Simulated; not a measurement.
Theory: DFT PBE, scalar-relativistic, plane waves, PAW. All cells share a 420 eV cutoff and Γ-centred k meshes spaced about 0.3 Å⁻¹ or finer (0.25 for metals, 2π included). No spin polarisation.

These are static total energies at zero pressure.

Two forms of HfSiW3 were relaxed alike.

A.

```yaml
crystal:
  lattice:
    - [-1.88739, 1.88739, 6.21463]
    - [1.88739, -1.88739, 6.21463]
    - [1.88739, 1.88739, -6.21463]
  atoms:
    - { symbol: Hf, position: [0.60823, 0.60823, 0.00000] }
    - { symbol: Si, position: [0.18737, 0.18737, 0.00000] }
    - { symbol: W, position: [0.33086, 0.83086, 0.50000] }
    - { symbol: W, position: [0.98644, 0.98644, 0.00000] }
    - { symbol: W, position: [0.83086, 0.33086, 0.50000] }
```

B.

```yaml
crystal:
  lattice:
    - [-1.63638, 1.63638, 7.70202]
    - [1.63638, -1.63638, 7.70202]
    - [1.63638, 1.63638, -7.70202]
  atoms:
    - { symbol: Hf, position: [0.00312, 0.00312, 0.00000] }
    - { symbol: Si, position: [0.61311, 0.61311, 0.00000] }
    - { symbol: W, position: [0.39541, 0.39541, 0.00000] }
    - { symbol: W, position: [0.79531, 0.79531, 0.00000] }
    - { symbol: W, position: [0.19306, 0.19306, 0.00000] }
```

Task: Which would you expect to be lower, and how large is the difference?

Result: B is lower, by 226 meV/atom. A has space group I4mm (No. 107), 17.7 Å³/atom and no gap on its mesh; B has space group I4mm (No. 107), 16.5 Å³/atom and no gap. The denser one is the lower, and pressure would at first widen the difference. In A, Hf has 4 Si at 2.84 Å, 4 W at 3.07 Å, 4 W at 3.35 Å and 4 Hf at 3.77 Å; around Si lie 5 W at 2.50–2.60 Å and 4 Hf at 2.84 Å; W on a site of symmetry 2mm is surrounded by 2 Si at 2.60 Å, 6 W at 2.67–2.70 Å and 2 Hf at 3.35 Å; 1 more site not described. In B, Hf has 5 W at 2.85–2.93 Å, 4 Si at 2.87 Å, 1 W at 3.20 Å and 4 Hf at 3.27 Å; around Si lie 4 W at 2.62 Å, 1 W at 2.81 Å, 4 Hf at 2.87 Å, 4 Si at 3.27 Å and 1 W at 3.35 Å; W on its first site is surrounded by 4 W at 2.78 Å, 4 Hf at 2.85 Å, 5 W at 3.12–3.27 Å and 1 Si at 3.35 Å; 2 more sites not described. Both come from trial cells of a structure search, whose lowest cell (Cmmm, 16.5 Å³/atom) lies 105 meV/atom below the lower of the two.

These runs have no spin–orbit coupling, which can matter for Hf and W. Cells relaxed within their symmetry can be saddle points. Some types were kept out of the candidates beforehand, so the set may lack a known form.

Run times: 3 of the runs behind this (PBE cell relaxation; inputs of 5 to 10 atoms) took 7.4 to 23 min of wall time each, on one thread of Intel Xeon at 2.5 GHz (Skylake/Cascade Lake). Launch command: `dft run input.yaml --threads 1 --pin off --max-ram 2560MiB --backend cpu --events-out ev --progress --plain --runs-dir out`. The hosts were shared, and the program was a development build.
